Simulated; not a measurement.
**LiHg (Pm-3m): convergence test of the plane-wave cutoff**

How high a cutoff does LiHg (Pm-3m) need? Wanted for LiHg (Pm-3m): a convergence test of the plane-wave cutoff.

All numbers are computed with an electronic-structure code, driven from Python. Level of theory: DFT RPBE, plane waves, PAW.

## 1. The system

The structure is cubic, space group Pm-3m (No. 221). The conventional cell has a = 3.287 Å, b = 3.287 Å, c = 3.287 Å, α = 90.00°, β = 90.00°, γ = 90.00°. Li (site symmetry m-3m) has 8 Hg at 2.85 Å as nearest neighbours. Hg (site symmetry m-3m) has 8 Li at 2.85 Å as nearest neighbours.

No structure file is read: the coordinates are typed or built in the script.

## 2. Script

ecut_lihg.py reads:

```python
'''Cutoff test for LiHg.'''

import dft
import matplotlib.pyplot as plt


def main() -> None:
    lihg = (
        dft.Lattice.cubic(3.287)
        .space_group(221)
        .atom('Li', (0.0, 0.0, 0.0))
        .atom('Hg', (0.5, 0.5, 0.5))
    )

    job = (
        lihg.calculation()
        .occupations(dft.OccupationsMethod.GAUSSIAN, width=0.2)
        .scf(max_iterations=150)
        .kpoints(density=2.7)
        .functional('rpbe')
        .forces()
        .stress()
    )

    rows = []
    for value in [300, 400, 500, 600, 700]:
        rep = job.basis(value).run(threads=1, pin='off').report
        rows.append((value, rep['free_energy_ev'] / len(rep['lattice']['sites']), rep['n_iterations'], sum(rep['stress_gpa'][i][i] for i in range(3)) / 3, max(abs(f) for row in rep['forces_ev_ang'] for f in row), rep['n_pw']))

    print(' cutoff (eV)   F/atom (eV)    iterations       P (GPa)  max force (eV/A)   plane waves')
    for row in rows:
        print(f'{str(row[0]):>12s}  {row[1]:12.5f}  {row[2]:12d}  {row[3]:12.3f}  {row[4]:16.4f}  {row[5]:12d}')

    # the last row is the reference
    for row in rows[:-1]:
        shift = 1000 * (row[1] - rows[-1][1])
        print(f'{row[0]}: {shift:+.2f} meV/atom' + ('  (within 1 meV)' if abs(shift) < 1 else ''))
    plt.figure(figsize=(4.5, 3))
    plt.plot([str(row[0]) for row in rows], [1000 * (row[1] - rows[-1][1]) for row in rows], 'o-')
    plt.xlabel('cutoff (eV)')
    plt.ylabel('F - F(last) (meV/atom)')
    plt.tight_layout()
    plt.savefig('ecut.png', dpi=100)


if __name__ == '__main__':
    main()
```

## 3. The calls as engine input

The engine receives this input (first run):

```yaml
crystal:
  lattice:
    bravais: cubic
    a: 3.287
  space_group: 221
  atoms:
    - { symbol: Li, position: [0.0, 0.0, 0.0] }
    - { symbol: Hg, position: [0.5, 0.5, 0.5] }
basis:
  ecutwfc: 300.0
kpoints:
  mp_grid:
    kspacing: 0.37037037037037035
hamiltonian:
  xc: rpbe
scf:
  max_iter: 150
  occupations:
    method: gaussian
    width: 0.2
output:
  forces: true
  stress: true
```

## 4. The run

Started as:

```sh
python ecut_lihg.py
```

**Question.** How fast does the energy converge with the cutoff (threshold 1 meV an atom)?

**Answer**, as computed:

```
                              quantity           value
                         runs compared               5
       last run but one, from the last  +0.08 meV/atom
within 5 meV/atom of the last run from             400
```

In words: Run 1 has a cutoff far under the recommended one, so what rests on it isn't a property of the system. From 500 eV on it stays within 1 meV an atom of the value at 700 eV; the first row (300 eV) is off by 68.9 meV and the last but one by 0.08 meV. The energy falls steadily, as expected when plane waves are added. The pressure moves from 4.43 to 4.26 GPa (the program's stress holds a Pulay correction, so it settles early). Forces vanish by symmetry here and test nothing. Spin-orbit coupling, which matters for elements this heavy, is left out. Shifts are counted from the last row, which is itself no proven limit.

Run times: 6 timed runs behind this (inputs of 2 atoms) took 0.31 to 3.5 s of wall time each (median 0.44 s), on one thread (processor not recorded). The program was a development build.
